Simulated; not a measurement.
# SnS (rocksalt type): from bands to localised orbitals, part 2 of 3

Where do the localised orbitals of SnS (rocksalt type) sit, how far are they spread, and how do the settings change that? Plan: PBE, anion s p, 6×6×6; PBE, anion s p, 4×4×4; PBE, anion s p, 8×8×8; PBE, anion p, 6×6×6; PBE, all s p, disentangled, 6×6×6; PBE, cation s and anion p, disentangled, 6×6×6; r2SCAN, anion s p, 6×6×6; r2SCAN, all s p, disentangled, 6×6×6; r2SCAN, cation s and anion p, disentangled, 6×6×6; HSE06, anion s p, 6×6×6 (level, trial orbitals, Wannier mesh).

Plane waves, PAW; no spin-orbit coupling unless a run is so named. The steps go on from the part before.

## (6) PBE, all s p, disentangled, 6×6×6

The input, input.yaml:

```yaml
crystal:
  lattice:
    - [0.0, 2.9035651988, 2.9035651988]
    - [2.9035651988, 0.0, 2.9035651988]
    - [2.9035651988, 2.9035651988, 0.0]
  atoms:
    - { symbol: Sn, position: [0.0, 0.0, 0.0] }
    - { symbol: S, position: [0.5, 0.5, 0.5] }
kpoints:
  mp_grid: { grid: [6, 6, 6] }
  band_path:
    path:
      - [[0.0, 0.0, 0.0], [0.5, -9.871129360933e-35, 0.5], [0.625, 0.25, 0.625]]
      - [[0.375, 0.375, 0.75], [0.0, 0.0, 0.0], [0.5, 0.5, 0.5], [0.5, 0.25, 0.75], [0.5, -9.871129360933e-35, 0.5]]
    npoints: 10
hamiltonian:
  xc: pbe
scf:
  occupations: { method: fixed }
  n_extra_bands: 8
output:
  forces: false
  stress: false
  eigenvalues: true
  wannier:
    kmesh: [6, 6, 6]
    projections:
      - { species: S, l: s, shell: 3 }
      - { species: S, l: p, shell: 3 }
      - { species: Sn, l: s, shell: 5 }
      - { species: Sn, l: p, shell: 5 }
    minimise: true
    write_hr: true
    conv_tol: 1.0e-08
    max_iter: 3000
    disentanglement: { window: [-17.37, 25.23], frozen_window: [0.63, 10.73] }
```

The run is started by

```
$ dft run input.yaml --threads 4 --pin off --max-ram 3686MiB --backend cpu --events-out ev --progress --plain --runs-dir out
```

Output (excerpt; [...] marks lines left out):

```text
Warning: RAYON_NUM_THREADS=4 ignored (pool sized by the plan → 4); use --threads N
scf.n_extra_bands = 8 over 10 filled bands (N_el = 20.0): the run solves 18 bands
[...]
Pseudopotentials: kind: paw
Pseudopotential: Sn, paw, valence charge 14, recommended cutoff 420 eV (normal), Sn.paw
Pseudopotential: S, paw, valence charge 6, recommended cutoff 420 eV (normal), S.paw
Functional definition: PBE
[...]
Crystal: 2 atoms, lattice volume = 48.958 Å³
[...]
E sigma→0 (E₀):  -6927.112877 eV
Fermi energy:    8.625861 eV
[...]
--- Band table (eV; the first three rows and the last of 16) ---
  k-point 0: bands = ["-13.0403", "-13.0403", "-13.0403", "-13.0320", "-13.0320", "-5.3883", "3.7756", "6.0149", "6.0149", "6.0149", "13.4228", "13.4228", "13.4228", "14.5499", "14.5499", "14.5499", "16.7307", "16.7307"]
[...]
Wannier search: line search 1 of at most 3000: gauge-dependent spread (as the search counts it) 4.8654284 Å², largest recent change 1.1e0 Å² and fall left 2.8e-3 Å² against conv_tol 1.0e-8 Å², 0 stops escaped
```

Wall time 4.7 s (4 threads of Arm Neoverse N1, shared host); peak memory 0.39 GiB.

The windows are typed on the program's own energy scale, on which the last band filled by count tops at 8.75 eV.

The head of wannier.spreads.toml:

```toml
omega_i_ang2 = 10.162437294590035
omega_d_ang2 = 0.0005008342524921484
omega_od_ang2 = 2.5160993629765875
omega_total_ang2 = 12.679037491819114
least_projectability = 0.9380384577541723
b_vectors_match_mmn = true
n_iter = 51
converged = true
rejected_fitted_steps = 1
dis_converged = true
dis_n_iter = 72
dis_n_moved = 0
dis_level_miss = 0.013963131745866456
```

The functions (centres in Å, on-site energies from the top of the filled bands):

```csv
n,x,y,z,spread (Å²),on-site (eV),nearest atoms,distance (Å)
1,2.632,3.175,3.175,1.108,-4.424,S2,0.47
2,3.175,3.175,2.632,1.108,-4.424,S2,0.47
3,3.175,2.632,3.175,1.108,-4.424,S2,0.47
4,2.632,2.632,2.632,1.108,-4.424,S2,0.47
5,0.369,0.369,-0.369,2.062,-0.603,Sn1,0.64
6,-0.369,-0.369,-0.369,2.062,-0.603,Sn1,0.64
7,-0.369,0.369,0.369,2.062,-0.603,Sn1,0.64
8,0.369,-0.369,0.369,2.062,-0.603,Sn1,0.64
```

The largest hoppings ⟨m, 0|H|n, R⟩, one of each Hermitian pair (signs follow the phases of the functions):

```csv
m,n,R,distance (Å),t (eV)
1,4,0 0 0,0.77,2.621
3,4,0 0 0,0.77,2.621
2,4,0 0 0,0.77,-2.621
2,3,0 0 0,0.77,2.621
1,3,0 0 0,0.77,-2.621
1,2,0 0 0,0.77,2.621
6,8,0 0 0,1.04,-1.902
5,6,0 0 0,1.04,1.902
6,7,0 0 0,1.04,-1.902
7,8,0 0 0,1.04,-1.902
5,8,0 0 0,1.04,1.902
5,7,0 0 0,1.04,1.902
1,5,1 1 0,2.35,-1.173
2,6,1 0 1,2.35,-1.173
```

Interpolated bands at the corners of the path, eV from the top of the filled bands:

```csv
point,e1,e2,e3,e4,e5,e6,e7,e8
Γ,-14.12,-4.98,-2.74,-2.74,-2.74,4.67,4.67,4.67
X,-12.71,-5.99,-5.97,-4.11,-4.11,5.31,5.31,5.50
U,-12.71,-7.21,-5.55,-3.64,-2.72,3.27,3.72,5.15
K,-12.71,-7.21,-5.55,-3.64,-2.72,3.27,3.72,5.15
Γ,-14.12,-4.98,-2.74,-2.74,-2.74,4.67,4.67,4.67
L,-13.04,-8.39,-2.52,-2.52,-0.13,0.48,1.31,1.31
W,-12.67,-7.08,-5.19,-5.18,-1.21,1.64,5.03,5.05
X,-12.71,-5.99,-5.97,-4.11,-4.11,5.31,5.31,5.50
```

Along the path each interpolated band stays within 0.02, 0.01, 0.01, 0.01, 0.02, 0.28, 0.75, 0.77 eV of the nearest computed level, from the lowest band up; bands outside the frozen window needn't match, and between the mesh's points a coarse mesh lets the others stray too.

## (7) PBE, cation s and anion p, disentangled, 6×6×6

input.yaml: that of step 6 with these lines changed.

```diff
@@ -19,3 +19,3 @@
   occupations: { method: fixed }
-  n_extra_bands: 8
+  n_extra_bands: 6
 output:
@@ -26,7 +26,3 @@
     kmesh: [6, 6, 6]
-    projections:
-      - { species: S, l: s, shell: 3 }
-      - { species: S, l: p, shell: 3 }
-      - { species: Sn, l: s, shell: 5 }
-      - { species: Sn, l: p, shell: 5 }
+    projections: [{ species: Sn, l: s, shell: 5 }, { species: S, l: p, shell: 3 }]
     minimise: true
@@ -35,2 +31,2 @@
     max_iter: 3000
-    disentanglement: { window: [-17.37, 25.23], frozen_window: [0.63, 10.73] }
+    disentanglement: { window: [-1.37, 21.23], frozen_window: [6.13, 9.73] }
```

The run is started by

```
$ dft run input.yaml --threads 4 --pin off --max-ram 3686MiB --backend cpu --events-out ev --progress --plain --runs-dir out
```

Output:

```text
Warning: RAYON_NUM_THREADS=4 ignored (pool sized by the plan → 4); use --threads N
scf.n_extra_bands = 6 over 10 filled bands (N_el = 20.0): the run solves 16 bands
Engine: dft, aarch64-unknown-linux-gnu
Pseudopotentials: kind: paw
Pseudopotential: Sn, paw, valence charge 14, recommended cutoff 420 eV (normal), Sn.paw
Pseudopotential: S, paw, valence charge 6, recommended cutoff 420 eV (normal), S.paw
Functional definition: PBE
  parameter kappa = 0.804
  parameter beta = 0.06672455060314922
  exchange = pbe_x(kappa = kappa, mu = beta*pi^2/3)
  correlation = pbe_c(beta = beta)
Crystal: 2 atoms, lattice volume = 48.958 Å³
Basis set: ecut = 420 eV, 941 PW (Γ)
Bands: 16, of which v1, the nominal top of the filled ones, is band 10 counted from 1 (9 counted from 0)
Symmetry: 48 space group operations
Space group: Fm-3m (ITA 225), of the structure as read, at distance tolerance 3.7e-5 Å
k-points: 16 of 216
Non-local potential: Sn, projectors of the file, l = 0: 2, l = 1: 2, l = 2: 2, l = 3: 2
Non-local potential: S, projectors of the file, l = 0: 2, l = 1: 2, l = 2: 2
PAW form: soft (Blöchl's): semilocal exchange-correlation on the pseudo side does not see the compensation charge
PAW one-centre angular grid: Sn, 590 points (default); XC on 64 Gauss nodes
PAW one-centre angular grid: S, 110 points (default); XC on 64 Gauss nodes
Initial density: superposition of atomic densities (neutral atoms: chi_scale 0, normalization atom), corrected by the library's trained network
Initial wavefunctions: pseudopotential atomic-orbital guess
Functional: x = pbe(κ = 0.804, μ = 0.2195149727645171), c = pbe(β = 0.06672455060314922)
SCF iter   1: F=—  HF=-6927.114052 eV  |F-HF|=—  |Δ(HF+E_count)|=         —  Δρ=7.37e-4  dr2=2.77e-4  ethr=1.77e-3  ⟨swp⟩=4.9  Hψ=1200  notcnv=0  defer=51
preconditioner: auto → none  [insulator: Δε(μ)=0.615 eV  Ē_g=19.441 eV  n_scr=14 (ndim 8)  ℏωp=23.7 eV  f_vac=0.000  ε∞_Penn≈2.5]
SCF iter   2: F=—  HF=-6927.112891 eV  |F-HF|=—  |Δ(HF+E_count)|=   1.16e-3  Δρ=3.51e-4  dr2=9.22e-5  ethr=1.38e-6  ⟨swp⟩=2.8  Hψ=601  notcnv=0  defer=58
SCF iter   3: F=—  HF=-6927.112861 eV  |F-HF|=—  |Δ(HF+E_count)|=   2.95e-5  Δρ=1.95e-4  dr2=1.34e-5  ethr=4.61e-7  ⟨swp⟩=2.1  Hψ=388  notcnv=0  defer=57
SCF iter   4: F=—  HF=-6927.112883 eV  |F-HF|=—  |Δ(HF+E_count)|=   2.19e-5  Δρ=1.22e-4  dr2=8.53e-6  ethr=6.70e-8  ⟨swp⟩=2.0  Hψ=402  notcnv=0  defer=60
SCF iter   5: F=—  HF=-6927.112879 eV  |F-HF|=—  |Δ(HF+E_count)|=   4.19e-6  Δρ=5.96e-5  dr2=2.54e-6  ethr=4.27e-8  ⟨swp⟩=2.9  Hψ=401  notcnv=0  defer=60
SCF iter   6: F=—  HF=-6927.112878 eV  |F-HF|=—  |Δ(HF+E_count)|=   1.16e-6  Δρ=3.43e-5  dr2=7.08e-7  ethr=1.27e-8  ⟨swp⟩=2.1  Hψ=380  notcnv=0  defer=60
SCF iter   7: F=-6927.112877 eV  HF=-6927.112877 eV  |F-HF|=1.12e-7  |Δ(HF+E_count)|=   4.16e-7  Δρ=1.24e-5  dr2=9.13e-8  ethr=5.00e-10  ⟨swp⟩=7.0  Hψ=1420  notcnv=0
SCF 1 converged in 7 iterations: F = -6927.112877 eV  dr2 = 9.13e-8
NSCF: frozen V_eff on 62 k-points
NSCF: frozen V_eff on 19 k-points
the Wannier pass solved 19 of the 216 points of its mesh, and has the states at the others by symmetry: states obtained by the crystal's operations at points that were solved too leave a residual of 2.49e-13 eV (read by the count's bands and the next), within 4.17e-6 eV
NSCF: frozen V_eff on 19 k-points
the Wannier pass solved 19 of the 216 points of its mesh, and has the states at the others by symmetry: states obtained by the crystal's operations at points that were solved too leave a residual of 1.99e-13 eV (read by the count's bands and the next), within 4.17e-6 eV
NSCF: frozen V_eff on 19 k-points
the Wannier pass solved 19 of the 216 points of its mesh, and has the states at the others by symmetry: states obtained by the crystal's operations at points that were solved too leave a residual of 3.97e-13 eV (read by the count's bands and the next), within 4.17e-6 eV
SCF converged after 7 iterations
Free energy (F): -6927.112877 eV
Harris-Foulkes:  -6927.112877 eV  (|F-HF|=1.12e-7)
Internal energy: -6927.112877 eV  (E = F + TS)
E sigma→0 (E₀):  -6927.112877 eV
Fermi energy:    8.625858 eV
--- Per-component energies (eV) ---
  E_band       = -101.952116
  E_kinetic    = 290.837484
  E_local      = -1058.922097  (includes V_loc(G=0)·N_el)
  E_nonlocal   = -4.306447
  E_hartree    = 604.039903
  E_xc         = -480.403123
  E_vxc        = -183.941614  (∫ρ·V_xc dr)
  E_paw        = -4732.591086  (= ΣΔE_a)
  E_vpaw       = -353.684702  (= ΣTr[D̂ρ^β])
  E_aug_tail   = 0.000001  (compensation charges beyond the density's cutoff)
  E_ewald      = -1545.767512
  E_smearing   = -0.000000  (= −TS)
  E_closure    = -0.000000  (closes the sum)
  Σ components = -6927.112877   (vs F -6927.112877, Δ=0.00e0)
--- Band table (eV; the first three rows and the last of 16) ---
  k-point 0: bands = ["-13.0403", "-13.0403", "-13.0403", "-13.0320", "-13.0320", "-5.3883", "3.7756", "6.0149", "6.0149", "6.0149", "13.4228", "13.4228", "13.4228", "14.5499", "14.5499", "14.5499"]
  k-point 1: bands = ["-13.0395", "-13.0386", "-13.0386", "-13.0315", "-13.0315", "-5.1704", "2.6616", "6.0483", "6.0483", "6.9240", "11.8388", "12.1130", "12.1130", "14.7804", "15.2173", "15.2173"]
  k-point 2: bands = ["-13.0423", "-13.0423", "-13.0378", "-13.0236", "-13.0236", "-4.6382", "1.0994", "6.1519", "6.1519", "7.9996", "10.1293", "10.6410", "10.6410", "15.5896", "16.8268", "16.8268"]
  k-point 15: bands = ["-13.0618", "-13.0415", "-13.0269", "-13.0236", "-13.0144", "-3.9312", "1.8604", "3.1474", "4.0512", "6.6482", "11.4153", "12.4201", "13.5726", "15.0122", "17.8764", "19.8096"]
Wannier search: line search 1 of at most 3000: gauge-dependent spread (as the search counts it) 1.9315829 Å², largest recent change 1.5e0 Å² and fall left 1.7e-2 Å² against conv_tol 1.0e-8 Å², 0 stops escaped
WARN: <dir> by an estimate from the overlaps, the levels of the selected subspace lie 0.098 eV from the frozen bands on average, midway between mesh points. Up to 0.02 eV counts as a good interpolation. More projections, another frozen window or a finer output.wannier.kmesh can bring them closer
```

Wall time 5.5 s (4 threads of Arm Neoverse N1, shared host); peak memory 0.4 GiB.

The windows are typed on the program's own energy scale, on which the last band filled by count tops at 8.75 eV.

The head of wannier.spreads.toml:

```toml
omega_i_ang2 = 16.068431272321178
omega_d_ang2 = 0.8511036622201957
omega_od_ang2 = 0.9841013985256322
omega_total_ang2 = 17.903636333067006
least_projectability = -2.951740414591786e-17
b_vectors_match_mmn = true
n_iter = 27
converged = true
rejected_fitted_steps = 0
dis_converged = true
dis_n_iter = 38
dis_n_moved = 1
dis_level_miss = 0.09791195075329025
```

The functions (centres in Å, on-site energies from the top of the filled bands):

```csv
n,x,y,z,spread (Å²),on-site (eV),nearest atoms,distance (Å)
1,-1.452,-1.452,-1.452,6.842,0.524,8 atoms,2.51
2,2.909,2.914,2.899,3.687,-2.461,S2,0.01
3,2.893,2.899,2.899,3.687,-2.461,S2,0.01
4,2.909,2.899,2.914,3.687,-2.461,S2,0.01
```

The largest hoppings ⟨m, 0|H|n, R⟩, one of each Hermitian pair (signs follow the phases of the functions):

```csv
m,n,R,distance (Å),t (eV)
4,1,1 0 1,2.53,-0.863
3,1,1 1 1,2.53,-0.863
2,1,1 1 0,2.53,-0.863
3,1,0 1 1,2.51,0.516
2,1,0 1 1,2.51,0.516
4,1,0 1 1,2.51,0.516
2,1,0 2 1,4.82,-0.382
3,1,0 2 0,4.82,-0.382
```

Interpolated bands at the corners of the path, eV from the top of the filled bands:

```csv
point,e1,e2,e3,e4
Γ,-3.85,-2.69,-2.69,-2.69
X,-5.63,-3.42,-3.42,4.59
U,-5.05,-3.24,-2.64,4.07
K,-5.05,-3.24,-2.64,4.07
Γ,-3.85,-2.69,-2.69,-2.69
L,-2.52,-2.52,-0.13,0.48
W,-5.03,-3.96,-1.42,3.91
X,-5.63,-3.42,-3.42,4.59
```

Along the path each interpolated band stays within 1.11, 1.22, 0.74, 1.97 eV of the nearest computed level, from the lowest band up; bands outside the frozen window needn't match, and between the mesh's points a coarse mesh lets the others stray too.

Misses of an eV or more mean that the model does not follow those bands.

The least projectability is 0.00: some state is hardly reached by the trial orbitals.

## (8) r2SCAN, anion s p, 6×6×6

input.yaml: that of step 7 with these lines changed.

```diff
@@ -16,3 +16,3 @@
 hamiltonian:
-  xc: pbe
+  xc: r2scan
 scf:
@@ -26,3 +26,3 @@
     kmesh: [6, 6, 6]
-    projections: [{ species: Sn, l: s, shell: 5 }, { species: S, l: p, shell: 3 }]
+    projections: [{ species: S, l: s, shell: 3 }, { species: S, l: p, shell: 3 }]
     minimise: true
@@ -31,2 +31 @@
     max_iter: 3000
-    disentanglement: { window: [-1.37, 21.23], frozen_window: [6.13, 9.73] }
```

The run is started by

```
$ dft run input.yaml --threads 4 --pin off --max-ram 3686MiB --backend cpu --events-out ev --progress --plain --runs-dir out
```

Output (excerpt; [...] marks lines left out):

```text
Warning: RAYON_NUM_THREADS=4 ignored (pool sized by the plan → 4); use --threads N
scf.n_extra_bands = 6 over 10 filled bands (N_el = 20.0): the run solves 16 bands
[...]
Pseudopotentials: kind: paw
Pseudopotential: Sn, paw, valence charge 14, recommended cutoff 500 eV (meta_gga), Sn.paw
Pseudopotential: S, paw, valence charge 6, recommended cutoff 500 eV (meta_gga), S.paw
Functional definition: r2SCAN
[...]
Crystal: 2 atoms, lattice volume = 48.958 Å³
[...]
Free energy (F): -6945.253421 eV
[...]
E sigma→0 (E₀):  -6945.253421 eV
Fermi energy:    8.771138 eV
[...]
--- Band table (eV; the first three rows and the last of 16) ---
  k-point 0: bands = ["-13.8922", "-13.8922", "-13.8922", "-13.8826", "-13.8826", "-6.1605", "3.7418", "5.7133", "5.7133", "5.7133", "13.6414", "13.6414", "13.6414", "14.8466", "14.8466", "14.8466"]
[...]
Wannier search: line search 1 of at most 3000: gauge-dependent spread (as the search counts it) 2.3120454 Å², largest recent change 8.0e-2 Å² and fall left 1.7e-4 Å² against conv_tol 1.0e-8 Å², 0 stops escaped
```

It took 3.6 s on 4 threads of Arm Neoverse N1, shared host; peak memory 0.4 GiB.

wannier.win names the bands that the functions span: 6, combinations of 7-10 (counted from 1; 10 are filled). Combinations are drawn from entangled bands, so such a model needn't follow any one band.

The head of wannier.spreads.toml:

```toml
omega_i_ang2 = 7.666754465948074
omega_d_ang2 = 0.00152700667468721
omega_od_ang2 = 1.2458020392170543
omega_total_ang2 = 8.914083511839817
least_projectability = 0.683981742910437
b_vectors_match_mmn = true
n_iter = 49
converged = true
rejected_fitted_steps = 0
```

The functions (centres in Å, on-site energies from the top of the filled bands):

```csv
n,x,y,z,spread (Å²),on-site (eV),nearest atoms,distance (Å)
1,2.588,2.584,2.582,2.228,-7.142,S2,0.55
2,2.794,2.796,3.429,2.229,-7.135,S2,0.55
3,3.431,2.800,2.801,2.229,-7.134,S2,0.55
4,2.796,3.430,2.798,2.229,-7.135,S2,0.55
```

Along the path each interpolated band stays within 0.02, 1.65, 0.84, 1.86 eV of the nearest computed level, from the lowest band up.

Misses of an eV or more mean that the model does not follow those bands.

## (9) r2SCAN, all s p, disentangled, 6×6×6

input.yaml: that of step 8 with these lines changed.

```diff
@@ -19,3 +19,3 @@
   occupations: { method: fixed }
-  n_extra_bands: 6
+  n_extra_bands: 8
 output:
@@ -26,3 +26,7 @@
     kmesh: [6, 6, 6]
-    projections: [{ species: S, l: s, shell: 3 }, { species: S, l: p, shell: 3 }]
+    projections:
+      - { species: S, l: s, shell: 3 }
+      - { species: S, l: p, shell: 3 }
+      - { species: Sn, l: s, shell: 5 }
+      - { species: Sn, l: p, shell: 5 }
     minimise: true
@@ -31 +35,6 @@
     max_iter: 3000
+    disentanglement: { window: [-17.23, 25.29], frozen_window: [0.77, 10.79] }
+  write_density: true
+  write_potential: true
+  elf: true
+  volumetric_format: npy
```

The run is started by

```
$ dft run input.yaml --threads 4 --pin off --max-ram 3686MiB --backend cpu --events-out ev --progress --plain --runs-dir out
```

Output (excerpt; [...] marks lines left out):

```text
Warning: RAYON_NUM_THREADS=4 ignored (pool sized by the plan → 4); use --threads N
scf.n_extra_bands = 8 over 10 filled bands (N_el = 20.0): the run solves 18 bands
[...]
Pseudopotentials: kind: paw
Pseudopotential: Sn, paw, valence charge 14, recommended cutoff 500 eV (meta_gga), Sn.paw
Pseudopotential: S, paw, valence charge 6, recommended cutoff 500 eV (meta_gga), S.paw
Functional definition: r2SCAN
[...]
Crystal: 2 atoms, lattice volume = 48.958 Å³
[...]
E sigma→0 (E₀):  -6945.253421 eV
Fermi energy:    8.771137 eV
[...]
--- Band table (eV; the first three rows and the last of 16) ---
  k-point 0: bands = ["-13.8922", "-13.8922", "-13.8922", "-13.8825", "-13.8825", "-6.1605", "3.7418", "5.7133", "5.7133", "5.7133", "13.6415", "13.6415", "13.6415", "14.8466", "14.8466", "14.8466", "17.0275", "17.0275"]
[...]
Wannier search: line search 1 of at most 3000: gauge-dependent spread (as the search counts it) 4.8934113 Å², largest recent change 1.1e0 Å² and fall left 2.8e-3 Å² against conv_tol 1.0e-8 Å², 0 stops escaped
```

Run time: 7.2 s. Hardware: 4 threads of Arm Neoverse N1, shared host; peak memory 0.47 GiB.

The windows are typed on the program's own energy scale, on which the last band filled by count tops at 8.89 eV.

The head of wannier.spreads.toml:

```toml
omega_i_ang2 = 10.150370816446127
omega_d_ang2 = 0.0004807593452979685
omega_od_ang2 = 2.5266784865744714
omega_total_ang2 = 12.677530062365896
least_projectability = 0.9371783093507527
b_vectors_match_mmn = true
n_iter = 62
converged = true
rejected_fitted_steps = 1
dis_converged = true
dis_n_iter = 69
dis_n_moved = 0
dis_level_miss = 0.014310940562687075
```

The functions (centres in Å, on-site energies from the top of the filled bands):

```csv
n,x,y,z,spread (Å²),on-site (eV),nearest atoms,distance (Å)
1,3.176,3.176,3.176,1.116,-4.904,S2,0.47
2,2.631,3.176,2.631,1.116,-4.904,S2,0.47
3,2.631,2.631,3.176,1.116,-4.904,S2,0.47
4,3.176,2.631,2.631,1.116,-4.904,S2,0.47
5,-0.370,-0.370,0.370,2.054,-0.702,Sn1,0.64
6,0.370,0.370,0.370,2.054,-0.702,Sn1,0.64
7,0.370,-0.370,-0.370,2.054,-0.702,Sn1,0.64
8,-0.370,0.370,-0.370,2.054,-0.702,Sn1,0.64
```

Along the path each interpolated band stays within 0.02, 0.01, 0.01, 0.01, 0.02, 0.17, 0.80, 0.82 eV of the nearest computed level, from the lowest band up; bands outside the frozen window needn't match, and between the mesh's points a coarse mesh lets the others stray too.

[end of part 2 of 3]
